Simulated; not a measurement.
All numbers below come from DFT PBE, scalar-relativistic, plane waves, PAW. Settings: cutoff 420 eV, Γ-centred meshes spaced at most about 0.3 Å⁻¹, and about 0.25 Å⁻¹ or finer for metals (2π included), Gaussian smearing. No spin polarisation.

Temperature and zero-point effects are left out.

Two relaxed structures of Cd3Se2:

A.

```yaml
crystal:
  lattice:
    - [4.07891, 0.00000, 0.00000]
    - [-2.03946, 3.53244, 0.00000]
    - [0.00000, 0.00000, 18.43314]
  atoms:
    - { symbol: Cd, position: [0.33333, 0.66667, 0.82352] }
    - { symbol: Cd, position: [0.66667, 0.33333, 0.32352] }
    - { symbol: Cd, position: [0.66667, 0.33333, 0.17648] }
    - { symbol: Cd, position: [0.33333, 0.66667, 0.67648] }
    - { symbol: Cd, position: [0.00000, 0.00000, 0.00000] }
    - { symbol: Cd, position: [0.00000, 0.00000, 0.50000] }
    - { symbol: Se, position: [0.66667, 0.33333, 0.91024] }
    - { symbol: Se, position: [0.33333, 0.66667, 0.41024] }
    - { symbol: Se, position: [0.66667, 0.33333, 0.58976] }
    - { symbol: Se, position: [0.33333, 0.66667, 0.08976] }
```

B.

```yaml
crystal:
  lattice:
    - [4.25105, 0.00000, 0.00000]
    - [-2.12553, 3.68152, 0.00000]
    - [0.00000, 0.00000, 9.52568]
  atoms:
    - { symbol: Cd, position: [0.33333, 0.66667, 0.37928] }
    - { symbol: Cd, position: [0.00000, 0.00000, 0.98763] }
    - { symbol: Cd, position: [0.66667, 0.33333, 0.77976] }
    - { symbol: Se, position: [0.00000, 0.00000, 0.27221] }
    - { symbol: Se, position: [0.33333, 0.66667, 0.65812] }
```

Question: Which is lower in energy, and by how much?

Answer: A is lower, by 44 meV/atom. A has space group P6_3/mmc (No. 194), 26.6 Å³/atom and a gap of 0.10 eV on its mesh; B has space group P3m1 (No. 156), 29.8 Å³/atom and no gap. Counting Se atoms around Cd (those within 1.25 times the shortest such distance or 1.15 times the sum of covalent radii, 1.27 where that leaves under three; a slash parts the counts of unlike sites), A has Cd 3/6 and B has Cd 1/3/4. The denser one is the lower, and pressure would at first widen the difference. In A, Cd on a site of symmetry 3m has 1 Cd at 2.71 Å and 3 Se at 2.85 Å; around Cd on a site of symmetry -3m lie 6 Se at 2.88 Å; Se is surrounded by 6 Cd at 2.85–2.88 Å. In B, around Cd on its first site lie 4 Se at 2.66 Å; Cd on its second site is surrounded by 1 Se at 2.71 Å and 3 Cd at 3.15 Å; Se on its first site is surrounded by 4 Cd at 2.66–2.71 Å; 2 more sites not described. Both come from invented guesses.

Kohn–Sham gaps at this level usually fall short of measured ones. Cells relaxed within their symmetry can be saddle points.
